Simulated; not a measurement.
A relaxed cell of Ta₃TiN₄ is given with its symmetry left out. The cell was found from a structure generator's guess, not taken from experiment.

Level of theory: DFT PBE, scalar-relativistic, plane waves, PAW. Cutoff 420 eV, Γ-centred mesh, Gaussian smearing, collinear spin.

```yaml
crystal:
  lattice:
    - [2.94270, 0.00000, 0.00000]
    - [-1.47135, 2.54845, 0.00000]
    - [0.00000, 0.00000, 11.38258]
  atoms:
    - { symbol: Ti, position: [0.33333, 0.66667, 0.50000] }
    - { symbol: Ta, position: [0.33333, 0.66667, 0.00000] }
    - { symbol: Ta, position: [0.33333, 0.66667, 0.25496] }
    - { symbol: Ta, position: [0.33333, 0.66667, 0.74504] }
    - { symbol: N, position: [0.00000, 0.00000, 0.87328] }
    - { symbol: N, position: [0.00000, 0.00000, 0.12672] }
    - { symbol: N, position: [0.00000, 0.00000, 0.37788] }
    - { symbol: N, position: [0.00000, 0.00000, 0.62212] }
```

The zero of energy is the elements' standard structures at the same level (N₂ as a molecule); no fitted shifts are applied.

Q: Find its symmetry and describe it.

A: P-6m2 (No. 187), with Ti and Ta ordered on tungsten carbide sites. Conventional cell: a = 2.943 Å, c = 11.383 Å. Around Ti lie 6 N at 2.20 Å, 2 Ta at 2.79 Å and 6 Ti at 2.94 Å; Ta on a site of symmetry -6m2 is surrounded by 6 N at 2.23 Å and 8 Ta at 2.90–2.94 Å; Ta on a site of symmetry 3m is surrounded by 6 N at 2.20–2.24 Å, 1 Ti at 2.79 Å and 7 Ta at 2.90–2.94 Å; around N on its first site lie 6 Ta at 2.23–2.24 Å; 1 more site not described.

Q: How far does it lie from the elements in energy?

A: −1.20 eV/atom. It lies below the elements, which doesn't yet make it stable against other compounds or structures.

Q: Is it a metal?

A: Yes, bands cross the Fermi level on the 12×12×4 mesh.

Q: Which magnetic moments does it keep?

A: 0.00 μB per atom net, the space between the atoms included; by site: all under 0.1 μB.

The last run used collinear spin, a 12×12×4 mesh (in the run's order of axes) for its 8-atom cell and Gaussian smearing of 0.10 eV. Spin–orbit coupling, which can matter for Ta, is left out. A structure relaxed within its symmetry needn't be a true minimum.

Wall times with 8 atoms in the input, where recorded: PBE single point, 42 s; PBE cell relaxation (2 runs), 3 to 10 min each. They ran on one thread of AMD EPYC (Zen 3). Launch command: `dft run input.yaml --threads 1 --pin off --max-ram 2560MiB --backend cpu --events-out ev --progress --plain --runs-dir out`. Each time covers all that its run computed. The hosts were shared, so the times are rough. The program was a development build.
